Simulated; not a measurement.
AcSb in the CsCl-type structure

Level of theory: DFT, PBE, scalar-relativistic, no spin polarisation; plane waves to 600 eV with PAW datasets, Γ-centred 8×8×8 mesh, 0.05 eV Gaussian smearing; PAW files: the program's generated set soft_2.

```yaml
crystal:
  lattice:
    - [4.09658, 0.00000, 0.00000]
    - [0.00000, 4.09658, 0.00000]
    - [0.00000, 0.00000, 4.09658]
  atoms:
    - { symbol: Ac, position: [0.00000, 0.00000, 0.00000] }
    - { symbol: Sb, position: [0.50000, 0.50000, 0.50000] }
```

The structure was built from a prototype; whether the compound forms in it isn't claimed.

The geometry was relaxed with PBE and stays fixed; the gap of the first row includes a band path, the others are on their meshes. A negative pressure means that the level wants a smaller cell.

```json
{"level": "PBE", "k-mesh": "8×8×8", "gap (eV)": "metal", "P (GPa)": "0.0", "f electrons (Löwdin)": "0.47", "rough cost (core-min)": "–"}
{"level": "r²SCAN", "k-mesh": "8×8×8", "gap (eV)": "metal", "P (GPa)": "0.2", "f electrons (Löwdin)": "0.48", "rough cost (core-min)": "0.24"}
{"level": "PBE with spin–orbit coupling", "k-mesh": "8×8×8", "gap (eV)": "metal", "P (GPa)": "-0.2", "f electrons (Löwdin)": "0.44", "rough cost (core-min)": "0.8"}
```

(1) Give the gap and the pressure for PBEsol (8×8×8).

(2) Give the gap and the pressure for LDA (8×8×8).

Answers:

(1) Gap zero (metallic), pressure -2.4 GPa; cost of the order of 7 core-seconds.

(2) Gap zero (metallic), pressure -3.7 GPa; cost about 7 core-seconds.

**Why the levels differ.**

To first order a pressure P at this geometry moves the equilibrium volume by ΔV/V ≈ P/B0, with B0 = 51 GPa from PBE's equation of state: PBE with spin–orbit coupling −0.16/50.5 = −0.3 %, about 34.3 Å³/atom; r²SCAN 0.24/50.5 = +0.5 %, about 34.5 Å³/atom; PBEsol −2.45/50.5 = −4.8 %, about 32.7 Å³/atom; LDA −3.70/50.5 = −7.3 %, about 31.9 Å³/atom (from 34.37). These are estimates, not relaxations, and those over 6 % overshoot where the cell shrinks, since it stiffens.

The pressures rise from LDA over PBEsol to PBE. The gradient terms favour an uneven density and so weaken the binding; PBEsol's are smaller than PBE's, and LDA has none.

Pressures are a third of the stress tensor's trace; costs are rough, on shared cores (Arm Neoverse V2).
